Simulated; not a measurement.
**Forms of Ti3Si4Ni: one energy to predict**

Computed with DFT PBE, scalar-relativistic, plane waves, PAW. All cells share a 420 eV cutoff and Γ-centred k meshes spaced at most about 0.3 Å⁻¹ (about 0.25 or finer for metals, 2π included). No spin polarisation.

All energies are static (0 K, no zero-point motion). Rows are sorted by volume; energies count from the lowest form computed. Coordination counts Si atoms around Ni and Ti (those within 1.25 times the shortest such distance or 1.15 times the sum of covalent radii, 1.27 where that leaves under three; a plus sign parts nearer from farther groups; a slash parts the counts of unlike sites).

| row | form | source | atoms | coordination | V (Å³/atom) | gap on mesh (eV) | ΔE (meV/atom) |
| --- | --- | --- | --- | --- | --- | --- | --- |
| 1 | P1 | invented | 8 | Ti 7/8, Ni 5 | 14.1 | 0 | 0 |
| 2 | Pmm2 | invented | 8 | Ti 6, Ni 5+1 | 14.2 | 0 | ? |
| 3 | P4mm | invented | 8 | Ti 6, Ni 6 | 14.2 | 0 | 173 |
| 4 | R3 | invented | 8 | Ti 7, Ni 1+6 | 14.3 | 0 | 64 |
| 5 | Pmm2 | invented | 8 | Ti 6/8, Ni 6 | 14.3 | 0 | 84 |

The cell of row 2:

```
Ti Si Ni
1.0
     3.40009    0.00000    0.00000
     0.00000    6.32403    0.00000
     0.00000    0.00000    5.27323
Ti Si Ni
3 4 1
Direct
  0.50000 0.50000 0.37418
  0.00000 0.23736 0.63619
  0.00000 0.76263 0.63619
  0.50000 0.50000 0.87109
  0.50000 0.00000 0.87481
  0.00000 0.23608 0.13783
  0.00000 0.76392 0.13783
  0.50000 0.00000 0.33187
```

Question: Estimate the missing energy, and say where the row ranks.

Answer: 131 meV/atom, which puts it above row 5 and below row 3. Counting Si atoms around Ni and Ti, row 2 has Ti 6, Ni 5+1 and the lowest form (row 1) has Ti 7/8, Ni 5. The lowest form (row 1) holds Si–Si chains (shortest 2.43 Å); in row 2 the shortest Si–Si distance is 2.65 Å, near bonding range too.

An observed structure of this formula, if there is one, may be missing.

A magnetic state wasn't ruled out in cells without spin, among them P1. Cells relaxed within their symmetry can be saddle points. Some structure types and database cells were kept out of the candidates from the start, so a known form may be missing.

The energies follow the silicon environment of titanium more closely than the density. The two forms in which every Ti has only 6 Si neighbours are the highest, at 173 meV/atom and an estimated 131 meV/atom, while rows 4 and 5 lie lower despite their larger volumes. The Ni count gives no comparable ordering.

A larger Si shell probably favours Ti d–Si p bonding, whereas Ni, smaller and with a nearly filled d shell, gains less from extra neighbours. Silicon chains probably also help the lowest form: the 2.43 Å contact is close to a normal single bond, while 2.65 Å in row 2 is stretched and at most weakly bonding. Chains combined with high Ti coordination recall titanium monosilicide, with Ni taking part of the metal sites, but the energies don't separate the two contributions. Nor does the ranking show whether the lowest form would resist decomposition into competing silicides.
